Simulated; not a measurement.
A relaxation computed with an electronic-structure code, from input to last step.

```yaml
crystal:
  lattice:
    - [2.4453580355, 1.41182812, 4.1152534982]
    - [-2.4453580355, 1.41182812, 4.1152534982]
    - [0.0, -2.8236562401, 4.1152534982]
  atoms:
    - { symbol: Hf, position: [0.5, 0.5, 0.5] }
    - { symbol: Hf, position: [0.0, 0.0, 0.0] }
    - { symbol: B, position: [0.1775, 0.3225, 0.75] }
    - { symbol: B, position: [0.75, 0.1775, 0.3225] }
    - { symbol: B, position: [0.3225, 0.75, 0.1775] }
    - { symbol: B, position: [0.8225, 0.6775, 0.25] }
    - { symbol: B, position: [0.25, 0.8225, 0.6775] }
    - { symbol: B, position: [0.6775, 0.25, 0.8225] }
basis:
  ecutwfc: 420
kpoints:
  mp_grid: { grid: [6, 6, 6] }
hamiltonian:
  xc: pbe
scf:
  occupations: { method: gaussian, width: 0.1 }
  lower_state_search: "off"
output:
  forces: true
  stress: true
  eigenvalues: true
relax:
  adjacent_minimum: "off"
  f_tol: 0.04
  max_steps: 70
  cell: { stress_tol: 0.4 }
```

```bash
dft run input.yaml --threads 1 --pin off --max-ram 2560MiB --backend cpu --events-out ev --progress --plain --runs-dir out
```

Theory: DFT PBE, scalar-relativistic, plane waves, PAW.

Of 19 frames 10 are shown, positions in Å and forces in eV/Å; the SCF threshold varies from step to step. Steps run on the plane waves of an earlier cell, with a Pulay correction in the pressure. The basis is chosen afresh for the last frame, the zero of the energies, and at times for earlier ones too; energy and pressure step there, also at an unchanged geometry. Here that happened at step 17 (-2 meV/atom, 0.2 GPa); the frames before carry an error of that size.

```xyz
8
Lattice="2.4454 1.4118 4.1153 -2.4454 1.4118 4.1153 0.0000 -2.8237 4.1153" Properties=species:S:1:pos:R:3:forces:R:3 pbc="T T T" step=1 free_energy_over_end_meV_per_atom=4312.93 pressure_GPa=103.06
Hf    0.0000    0.0000    6.1729    0.0000    0.0000    0.0000
Hf    0.0000    0.0000    0.0000    0.0000    0.0000    0.0000
B    -0.3546   -1.4118    5.1441   -2.5809    0.0000    0.0000
B     1.4000    0.3988    5.1441    1.2905   -2.2352    0.0000
B    -1.0454    1.0130    5.1441    1.2905    2.2352    0.0000
B     0.3546    1.4118    7.2017    2.5809    0.0000    0.0000
B    -1.4000   -0.3988    7.2017   -1.2905    2.2352    0.0000
B     1.0454   -1.0130    7.2017   -1.2905   -2.2352    0.0000
8
Lattice="2.6827 1.5489 4.5154 -2.6827 1.5489 4.5154 0.0000 -3.0977 4.5154" Properties=species:S:1:pos:R:3:forces:R:3 pbc="T T T" step=3 free_energy_over_end_meV_per_atom=2794.94 pressure_GPa=36.84
Hf    0.0000    0.0000    6.7732    0.0000    0.0000    0.0000
Hf    0.0000    0.0000    0.0000    0.0000    0.0000    0.0000
B    -0.4903   -1.5489    5.6443   -1.7040    0.0000    0.0000
B     1.5865    0.3498    5.6443    0.8520   -1.4757    0.0000
B    -1.0962    1.1991    5.6443    0.8520    1.4757    0.0000
B     0.4903    1.5489    7.9020    1.7040    0.0000    0.0000
B    -1.5865   -0.3498    7.9020   -0.8520    1.4757    0.0000
B     1.0962   -1.1991    7.9020   -0.8520   -1.4757    0.0000
8
Lattice="2.8964 1.6722 4.7756 -2.8964 1.6722 4.7756 0.0000 -3.3445 4.7756" Properties=species:S:1:pos:R:3:forces:R:3 pbc="T T T" step=5 free_energy_over_end_meV_per_atom=2039.08 pressure_GPa=-0.47
Hf    0.0000    0.0000    7.1634    0.0000    0.0000    0.0000
Hf    0.0000    0.0000    0.0000    0.0000    0.0000    0.0000
B    -0.9051   -1.6722    5.9695   -0.9701    0.0000    0.0000
B     1.9008    0.0523    5.9695    0.4851   -0.8401    0.0000
B    -0.9957    1.6200    5.9695    0.4851    0.8401    0.0000
B     0.9051    1.6722    8.3573    0.9701    0.0000    0.0000
B    -1.9008   -0.0523    8.3573   -0.4851    0.8401    0.0000
B     0.9957   -1.6200    8.3573   -0.4851   -0.8401    0.0000
8
Lattice="2.8979 1.6731 4.6487 -2.8979 1.6731 4.6487 0.0000 -3.3462 4.6487" Properties=species:S:1:pos:R:3:forces:R:3 pbc="T T T" step=7 free_energy_over_end_meV_per_atom=1572.17 pressure_GPa=-20.24
Hf    0.0000    0.0000    6.9730    0.0000    0.0000    0.0000
Hf    0.0000    0.0000    0.0000    0.0000    0.0000    0.0000
B    -1.3625   -1.6731    5.8109   -1.8491    0.0000    0.0000
B     2.1302   -0.3434    5.8109    0.9246   -1.6014    0.0000
B    -0.7677    2.0165    5.8109    0.9246    1.6014    0.0000
B     1.3625    1.6731    8.1352    1.8491    0.0000    0.0000
B    -2.1302    0.3434    8.1352   -0.9246    1.6014    0.0000
B     0.7677   -2.0165    8.1352   -0.9246   -1.6014    0.0000
8
Lattice="2.7069 1.5628 4.5428 -2.7069 1.5628 4.5428 0.0000 -3.1256 4.5428" Properties=species:S:1:pos:R:3:forces:R:3 pbc="T T T" step=9 free_energy_over_end_meV_per_atom=387.92 pressure_GPa=-22.93
Hf    0.0000    0.0000    6.8142    0.0000    0.0000    0.0000
Hf    0.0000    0.0000    0.0000    0.0000    0.0000    0.0000
B    -1.6759   -1.5628    5.6785   -1.1200    0.0000    0.0000
B     2.1914   -0.6700    5.6785    0.5600   -0.9699    0.0000
B    -0.5155    2.2328    5.6785    0.5600    0.9699    0.0000
B     1.6759    1.5628    7.9499    1.1200    0.0000    0.0000
B    -2.1914    0.6700    7.9499   -0.5600    0.9699    0.0000
B     0.5155   -2.2328    7.9499   -0.5600   -0.9699    0.0000
8
Lattice="2.5804 1.4898 4.1409 -2.5804 1.4898 4.1409 0.0000 -2.9796 4.1409" Properties=species:S:1:pos:R:3:forces:R:3 pbc="T T T" step=11 free_energy_over_end_meV_per_atom=143.87 pressure_GPa=-4.73
Hf    0.0000    0.0000    6.2113    0.0000    0.0000    0.0000
Hf    0.0000    0.0000    0.0000    0.0000    0.0000    0.0000
B    -1.6401   -1.4898    5.1761    1.1229    0.0000    0.0000
B     2.1102   -0.6754    5.1761   -0.5615    0.9725    0.0000
B    -0.4702    2.1652    5.1761   -0.5615   -0.9725    0.0000
B     1.6401    1.4898    7.2466   -1.1229    0.0000    0.0000
B    -2.1102    0.6754    7.2466    0.5615   -0.9725    0.0000
B     0.4702   -2.1652    7.2466    0.5615    0.9725    0.0000
8
Lattice="2.5931 1.4971 3.7388 -2.5931 1.4971 3.7388 0.0000 -2.9943 3.7388" Properties=species:S:1:pos:R:3:forces:R:3 pbc="T T T" step=13 free_energy_over_end_meV_per_atom=58.31 pressure_GPa=-1.91
Hf    0.0000    0.0000    5.6082    0.0000    0.0000    0.0000
Hf    0.0000    0.0000    0.0000    0.0000    0.0000    0.0000
B    -1.6276   -1.4971    4.6735   -0.1455    0.0000    0.0000
B     2.1103   -0.6610    4.6735    0.0727   -0.1260    0.0000
B    -0.4828    2.1581    4.6735    0.0727    0.1260    0.0000
B     1.6276    1.4971    6.5430    0.1455    0.0000    0.0000
B    -2.1103    0.6610    6.5430   -0.0727    0.1260    0.0000
B     0.4828   -2.1581    6.5430   -0.0727   -0.1260    0.0000
8
Lattice="2.6428 1.5258 3.3324 -2.6428 1.5258 3.3324 0.0000 -3.0517 3.3324" Properties=species:S:1:pos:R:3:forces:R:3 pbc="T T T" step=15 free_energy_over_end_meV_per_atom=2.58 pressure_GPa=1.07
Hf    0.0000    0.0000    4.9986    0.0000    0.0000    0.0000
Hf    0.0000    0.0000    0.0000    0.0000    0.0000    0.0000
B    -1.6734   -1.5258    4.1655    0.1062    0.0000    0.0000
B     2.1581   -0.6863    4.1655   -0.0531    0.0919    0.0000
B    -0.4847    2.2121    4.1655   -0.0531   -0.0919    0.0000
B     1.6734    1.5258    5.8317   -0.1062    0.0000    0.0000
B    -2.1581    0.6863    5.8317    0.0531   -0.0919    0.0000
B     0.4847   -2.2121    5.8317    0.0531    0.0919    0.0000
8
Lattice="2.6492 1.5295 3.3292 -2.6492 1.5295 3.3292 0.0000 -3.0591 3.3292" Properties=species:S:1:pos:R:3:forces:R:3 pbc="T T T" step=17 free_energy_over_end_meV_per_atom=0.04 pressure_GPa=0.26
Hf    0.0000    0.0000    4.9938    0.0000    0.0000    0.0000
Hf    0.0000    0.0000    0.0000    0.0000    0.0000    0.0000
B    -1.6760   -1.5295    4.1615    0.0160    0.0000    0.0000
B     2.1626   -0.6867    4.1615   -0.0080    0.0139    0.0000
B    -0.4866    2.2162    4.1615   -0.0080   -0.0139    0.0000
B     1.6760    1.5295    5.8261   -0.0160    0.0000    0.0000
B    -2.1626    0.6867    5.8261    0.0080   -0.0139    0.0000
B     0.4866   -2.2162    5.8261    0.0080    0.0139    0.0000
8
Lattice="2.6518 1.5310 3.3249 -2.6518 1.5310 3.3249 0.0000 -3.0621 3.3249" Properties=species:S:1:pos:R:3:forces:R:3 pbc="T T T" step=19 free_energy_over_end_meV_per_atom=0.00 pressure_GPa=0.00
Hf    0.0000    0.0000    4.9873    0.0000    0.0000    0.0000
Hf    0.0000    0.0000    0.0000    0.0000    0.0000    0.0000
B    -1.6776   -1.5310    4.1561    0.0016    0.0000    0.0000
B     2.1647   -0.6873    4.1561   -0.0008    0.0014    0.0000
B    -0.4871    2.2184    4.1561   -0.0008   -0.0014    0.0000
B     1.6776    1.5310    5.8185   -0.0016    0.0000    0.0000
B    -2.1647    0.6873    5.8185    0.0008   -0.0014    0.0000
B     0.4871   -2.2184    5.8185    0.0008    0.0014    0.0000
```

The start puts this composition into another compound's structure type, which needn't suit it. At the end the space group is R-3c (tolerance 0.05 Å).

The k mesh is coarse. Spin–orbit coupling is left out, which can shift energies with elements as heavy as these.

Time and hardware: the PBE cell relaxation behind this (8 atoms in its input) took 6 min of wall time on one thread (processor not recorded). The program was a development build.
